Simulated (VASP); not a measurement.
# AgI (Fm-3m) in VASP: notebook

The runs below take AgI through single point, relaxation of cell and atoms, with PBE, r2SCANh.

Program: VASP 6.6.1. These are calculated values, not measurements. Logs are shortened: lines on timing, memory, paths and dates and some standing lists are left out, and cuts for length are marked.

## Step 1: The crystal as given

The structure is cubic, space group Fm-3m (No. 225). Conventional cell: a = 6.160 Å, b = 6.160 Å, c = 6.160 Å, α = 90.00°, β = 90.00°, γ = 90.00°. Ag (site symmetry m-3m) has 6 I at 3.08 Å as nearest neighbours. Around I (site symmetry m-3m) lie 6 Ag at 3.08 Å.

The cell was built by a generator and needn't be a form met in nature.

## Step 2: Single point, PBE

File INCAR:

```
PREC = Accurate ; ENCUT = 520
EDIFF = 1E-6 ; ISMEAR = -1
SIGMA = 0.02 ; LREAL = False
LASPH = True ; NELM = 100
ALGO = Normal ; ISIF = 2
LWAVE = False ; LCHARG = True
GGA = PE ; LELF = True
LVHAR = True ; NBANDS = 16
```

File KPOINTS:

```
regular mesh
0
Gamma
  6 6 6
```

File POSCAR:

```
AgI
1.0
    0.0000000000      3.0802159842      3.0802159842
    3.0802159842      0.0000000000      3.0802159842
    3.0802159842      3.0802159842      0.0000000000
Ag I
1 1
Direct
    0.0000000000      0.0000000000      0.0000000000
    0.5000000000      0.5000000000      0.5000000000
```

Potentials or basis: VASP PAW PBE potentials, release 64 (Ag, I).

Launch:

```sh
$ cat potpaw_PBE.64/Ag/POTCAR potpaw_PBE.64/I/POTCAR > POTCAR
$ mpirun -np 1 vasp_std > vasp.out
```

OUTCAR:

```text
PREC = Accurate
   ENCUT = 520
   EDIFF = 1E-6
   ISMEAR = -1
   LREAL = False
   LASPH = True
   NELM = 100
   ISIF = 2
   GGA = PE

 ion  position               nearest neighbor table
   1  0.000  0.000  0.000-   2 3.08   2 3.08   2 3.08   2 3.08   2 3.08   2 3.08
   2  0.500  0.500  0.500-   1 3.08   1 3.08   1 3.08   1 3.08   1 3.08   1 3.08

  LATTYP: Found a face centered cubic cell.
 ALAT       =     6.1604319684

  Lattice vectors:

 A1 = (   0.0000000000,   3.0802159842,   3.0802159842)
 A2 = (   3.0802159842,   0.0000000000,   3.0802159842)
 A3 = (   3.0802159842,   3.0802159842,   0.0000000000)

Analysis of symmetry for initial positions (statically):
=====================================================================
 Subroutine PRICEL returns:
 Original cell was already a primitive cell.

 Routine SETGRP: Setting up the symmetry group for a
 face centered cubic supercell.

 Subroutine GETGRP returns: Found 48 space group operations
 (whereof 48 operations were pure point group operations)
 out of a pool of 48 trial point group operations.

The static configuration has the point symmetry O_h .

Analysis of symmetry for dynamics (positions and initial velocities):
=====================================================================
 Subroutine PRICEL returns:
 Original cell was already a primitive cell.

 Routine SETGRP: Setting up the symmetry group for a
 face centered cubic supercell.

 Subroutine GETGRP returns: Found 48 space group operations
 (whereof 48 operations were pure point group operations)
 out of a pool of 48 trial point group operations.

The dynamic configuration has the point symmetry O_h .

 Subroutine INISYM returns: Found 48 space group operations
 (whereof 48 operations are pure point group operations),
 and found     1 'primitive' translations

----------------------------------------------------------------------------------------

                                     Primitive cell

  volume of cell :      58.4485

  direct lattice vectors                    reciprocal lattice vectors
     0.000000000  3.080215984  3.080215984    -0.162326279  0.162326279  0.162326279
     3.080215984  0.000000000  3.080215984     0.162326279 -0.162326279  0.162326279
     3.080215984  3.080215984  0.000000000     0.162326279  0.162326279 -0.162326279

  length of vectors
     4.356083220  4.356083220  4.356083220     0.281157363  0.281157363  0.281157363

  position of ions in fractional coordinates (direct lattice)
     0.000000000  0.000000000  0.000000000
     0.500000000  0.500000000  0.500000000

  ion indices of the primitive-cell ions
   primitive index   ion index
                 1           1
                 2           2

----------------------------------------------------------------------------------------

 KPOINTS: regular mesh

Automatic generation of k-mesh.
 Grid dimensions read from file:
 generate k-points for:    6    6    6

 Generating k-lattice:

  Cartesian coordinates                     Fractional coordinates (reciprocal lattice)
    -0.027054380  0.027054380  0.027054380     0.166666667  0.000000000  0.000000000
     0.027054380 -0.027054380  0.027054380     0.000000000  0.166666667  0.000000000
     0.027054380  0.027054380 -0.027054380     0.000000000  0.000000000  0.166666667

  Length of vectors
     0.046859561  0.046859561  0.046859561

  Shift w.r.t. Gamma in fractional coordinates (k-lattice)
     0.000000000  0.000000000  0.000000000

 Subroutine IBZKPT returns following result:
 ===========================================

 Found     16 irreducible k-points:

 Following reciprocal coordinates:
            Coordinates               Weight
  0.000000  0.000000  0.000000      1.000000
  0.166667  0.000000  0.000000      8.000000
  0.333333  0.000000  0.000000      8.000000
  0.500000  0.000000  0.000000      4.000000
  0.166667  0.166667  0.000000      6.000000
  0.333333  0.166667  0.000000     24.000000
[... 8 lines left out ...]
 -0.333333  0.333333  0.166667     24.000000
 -0.333333  0.500000  0.166667     12.000000
   k-points           NKPTS =     16   k-points in BZ     NKDIM =     16   number of bands    NBANDS=     16
   number of dos      NEDOS =    301   number of ions     NIONS =      2
   total plane-waves  NPLWV =  32768
   dimension x,y,z NGX =    32 NGY =   32 NGZ =   32
   dimension x,y,z NGXF=    64 NGYF=   64 NGZF=   64
   ions per type =               1   1
   NGX,Y,Z   is equivalent  to a cutoff of  12.21, 12.21, 12.21 a.u.
   NGXF,Y,Z  is equivalent  to a cutoff of  24.43, 24.43, 24.43 a.u.
 SYSTEM =  unknown system
   PREC   = accura    normal or accurate (medium, high low for compatibility)
   ISTART =      0    job   : 0-new  1-cont  2-samecut
   ICHARG =      2    charge: 1-file 2-atom 10-const
   ISPIN  =      1    spin polarized calculation?
   LNONCOLLINEAR =      F non collinear calculations
   LSORBIT =      F    spin-orbit coupling
   LASPH  =      T    aspherical Exc in radial PAW
   ENCUT  =  520.0 eV  38.22 Ry    6.18 a.u.   8.10  8.10  8.10*2*pi/ulx,y,z
   NELM   =    100;   NELMIN=  2; NELMDL= -5     # of ELM steps
   EDIFF  = 0.1E-05   stopping-criterion for ELM
   LREAL  =      F    real-space projection
   EDIFFG = 0.1E-04   stopping-criterion for IOM
   NSW    =      0    number of steps for IOM
   IBRION =     -1    ionic relax: 0-MD 1-quasi-New 2-CG
   NFREE  =      0    steps in history (QN), initial steepest desc. (CG)
   ISIF   =      2    stress and relaxation
   ISYM   =      2    0-nonsym 1-usesym 2-fastsym
   POTIM  = 0.5000    time-step for ionic-motion
   TEBEG  =    0.0;   TEEND  =   0.0 temperature during run
   PSTRESS=    0.0 pullay stress
   NELECT =      18.0000    total number of electrons
   NUPDOWN=      -1.0000    fix difference up-down
   EMIN   =  10.00;   EMAX   =-10.00  energy-range for DOS
   EFERMI =   0.00;   METHOD = LEGACY
   ISMEAR =    -1;   SIGMA  =   0.02  broadening in eV -4-tet -1-fermi 0-gaus
   EFERMI_NEDOS =   21; number of points for ismear=-14 and -15
   IALGO  =     38    algorithm
   IMIX   =      4    mixing-type and parameters
     AMIX     =   0.40;   BMIX     =  1.00
     AMIX_MAG =   1.60;   BMIX_MAG =  1.00
  volume/ion in A,a.u.               =      29.22       197.22
  Fermi-wavevector in a.u.,A,eV,Ry     =   1.105540  2.089168 16.629298  1.222219
  Thomas-Fermi vector in A             =   2.242029
   LORBIT       =      0    0 simple, 1 ext, 2 COOP (PROOUT), +10 PAW based schemes
   GGA     = PE    functional components
   LHFCALC =     F    Hartree Fock is set to
   AEXX    =    0.0000 exact exchange contribution
   IVDW    =     0    specifies the selected vdW correction
   LEPSILON=     F    determine dielectric tensor
   LRPA    =     F    only Hartree local field effects (RPA)
 non-spin polarized calculation
  energy-cutoff  :      520.00
  volume of cell :       58.45
 maximum number of plane-waves:      1591
   NGX = 17   NGY = 17   NGZ = 17

 number of electron      18.0000006 magnetization

 Free energy of the ion-electron system (eV)
  ---------------------------------------------------
  ext. energy  EPLUGINS =         0.00000000
  ---------------------------------------------------
  free energy    TOTEN  =        -4.59854703 eV

  energy without entropy =       -4.59854703  energy(sigma->0) =       -4.59854703

 E-fermi :   4.9446     XC(G=0):  -9.4583

 val. band max:        4.5715832053   @ k =   0.5000   0.0000   0.0000
 cond. band min:       5.2974676738   @ k =   0.5000   0.5000   0.0000
 fundamental gap:      0.7258844685
 Fermi energy:         4.9445541973

 k-point     1 :       0.0000    0.0000    0.0000
  band No.  band energies     occupation
      1      -8.2256      2.00000
      2       1.4464      2.00000
      3       1.4464      2.00000
      4       1.4911      2.00000
      5       1.4911      2.00000
      6       1.4911      2.00000
[... 8 lines left out ...]
     15      13.9727      0.00000
     16      13.9727      0.00000

 k-point     2 :       0.1667    0.0000    0.0000
  band No.  band energies     occupation
      1      -8.1009      2.00000
      2       1.1648      2.00000
      3       1.1648      2.00000
      4       1.2532      2.00000
      5       1.5358      2.00000
      6       1.5358      2.00000
[... 8 lines left out ...]
     15      13.5313      0.00000
     16      13.6061      0.00000

 k-point     3 :       0.3333    0.0000    0.0000
  band No.  band energies     occupation
      1      -7.8259      2.00000
      2       0.2319      2.00000
      3       0.7609      2.00000
      4       0.7609      2.00000
      5       1.6365      2.00000
      6       1.6365      2.00000
[... 8 lines left out ...]
     15      14.6605      0.00000
     16      14.6605      0.00000

 k-point     4 :       0.5000    0.0000    0.0000
  band No.  band energies     occupation
      1      -7.6722      2.00000
      2      -0.2979      2.00000
      3       0.6004      2.00000
      4       0.6004      2.00000
      5       1.6885      2.00000
      6       1.6885      2.00000
[... 8 lines left out ...]
     15      15.9034      0.00000
     16      15.9034      0.00000
[... 172 lines left out ...]
 k-point    14 :       0.5000    0.3333    0.1667
  band No.  band energies     occupation
      1      -7.6901      2.00000
      2       0.2667      2.00000
      3       0.7901      2.00000
      4       1.1129      2.00000
      5       1.6423      2.00000
      6       1.6957      2.00000
[... 8 lines left out ...]
     15      16.5317      0.00000
     16      17.1434      0.00000

 k-point    15 :      -0.3333    0.3333    0.1667
  band No.  band energies     occupation
      1      -7.6046      2.00000
      2       0.3488      2.00000
      3       0.7888      2.00000
      4       0.8143      2.00000
      5       1.6843      2.00000
      6       1.7149      2.00000
[... 8 lines left out ...]
     15      15.4517      0.00000
     16      17.2788      0.00000

 k-point    16 :      -0.3333    0.5000    0.1667
  band No.  band energies     occupation
      1      -7.5909      2.00000
      2       0.7832      2.00000
      3       0.8141      2.00000
      4       1.0925      2.00000
      5       1.7667      2.00000
      6       1.8374      2.00000
[... 8 lines left out ...]
     15      16.4371      0.00000
     16      17.4554      0.00000

------------------------ aborting loop because EDIFF is reached ----------------------------------------

  FORCE on cell =-STRESS in cart. coord.  units (eV):
  Direction    XX          YY          ZZ          XY          YZ          ZX
  --------------------------------------------------------------------------------------
  -------------------------------------------------------------------------------------
  Total       -0.0173336     -0.0173336     -0.0173336      0.0000000     -0.0000000     -0.0000000
  in kB       -0.4751460     -0.4751460     -0.4751460      0.0000000     -0.0000000     -0.0000000
  external PRESSURE =      -0.4751460 kB  Pullay stress =       0.0000000 kB

 VOLUME and BASIS-vectors are now :
 -----------------------------------------------------------------------------
  energy-cutoff  :      520.00
  volume of cell :       58.45
      direct lattice vectors                 reciprocal lattice vectors
     0.000000000  3.080215984  3.080215984    -0.162326279  0.162326279  0.162326279
     3.080215984  0.000000000  3.080215984     0.162326279 -0.162326279  0.162326279
     3.080215984  3.080215984  0.000000000     0.162326279  0.162326279 -0.162326279

 POSITION                                       TOTAL-FORCE (eV/Angst)
 -----------------------------------------------------------------------------------
      0.00000      0.00000      0.00000         0.000000      0.000000      0.000000
      3.08022      3.08022      3.08022         0.000000      0.000000     -0.000000
 -----------------------------------------------------------------------------------
    total drift:                                0.000000     -0.000000     -0.000000

  FREE ENERGIE OF THE ION-ELECTRON SYSTEM (eV)
  ---------------------------------------------------
  free  energy   TOTEN  =        -4.5985470259 eV

  energy  without entropy=       -4.5985470254  energy(sigma->0) =       -4.59854703
```

Run time: 8.4 s. Hardware: 1 thread of Intel Xeon Platinum 8488C (Sapphire Rapids), shared host; peak memory 0.17 GiB.

What came out:

```
Free energy            : -4.5985 eV
Pressure               : 0.0 GPa
Band gap on the k mesh : 0.73 eV, indirect (least direct gap 2.27 eV)
```

Levels at points of the mesh, in eV from the valence-band top:
```tsv
k point	band 7	band 8	band 9	band 10	band 11	band 12
(0.00, 0.00, 0.00)	-1.28	-1.28	-1.28	0.99	8.15	8.15
(0.50, 0.00, 0.00)	-2.56	0.00	0.00	3.42	5.39	5.39
(0.50, 0.50, 0.00)	-2.64	-2.33	-2.33	0.73	5.63	9.23
```

Caveat: spin-orbit coupling is left out, which moves the levels of the heavy elements. A k mesh can miss the band edges.

(Part 1 of 2 ends here.)
